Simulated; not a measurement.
A crystal relaxed with r2SCAN in a PAW code has space group P2_12_12 (No. 18) and a = 4.185 Å, b = 4.628 Å, c = 5.187 Å.

```json
{"atom": "Xx", "site": "2b", "x": "0.5000", "y": "0.0000", "z": "0.5926"}
{"atom": "Ge", "site": "2a", "x": "0.5000", "y": "0.5000", "z": "0.9024"}
{"atom": "O", "site": "4c", "x": "0.7616", "y": "0.1765", "z": "0.3748"}
{"atom": "O", "site": "4c", "x": "0.2258", "y": "0.3373", "z": "0.1440"}
```

r2SCAN gives a direct gap of 4.31 eV at Γ. HSE06 gives a direct gap of 5.49 eV at Γ. PBE gives a direct gap of 3.54 eV at Γ. Meshes: r2SCAN 6×6×6, HSE06 4×4×4, PBE 6×6×6. r2SCAN's ε∞ is 3.8, 3.6 and 3.7 along x, y and z.

Question: Which element is Xx?
A. Si
B. Sn
C. C
D. Pb

Answer: A. Xx is Si: SiGeO₄ on the sites of monoclinic HfO2 (relaxed group P2_12_12). Around Si lie 6 O at 1.77–1.82 Å; around Ge lie 6 O at 1.84–1.93 Å; around O lie 2 Si at 1.77–1.81 Å and 1 Ge at 1.93 Å; around O lie 1 Si at 1.82 Å and 2 Ge at 1.84–1.86 Å.

Spin-unpolarised throughout. Whether this structure exists isn't addressed.

The runs are scalar-relativistic, without spin-orbit coupling.

The meshes of the hybrids are coarse, so their gaps aren't converged to the digits shown.

For a response run the program warns that the ground state's bands aren't all converged, so ε∞ carries an extra error.

Timing: 7 timed runs behind this (inputs of 12 atoms) took 4.8 to 54 s of wall time each (median 34 s), on one NVIDIA H100 GPU, with 2 threads of AMD EPYC 7R13 (Zen 3). Among them: PBE band structure, 4.8 s; r2SCAN relaxation, 9.1 s; r2SCAN single point, 11 s; PBE relaxation, 34 s; HSE06 single point, 54 s. Each time covers all that its run computed. The hosts were shared, and the program was a development build.
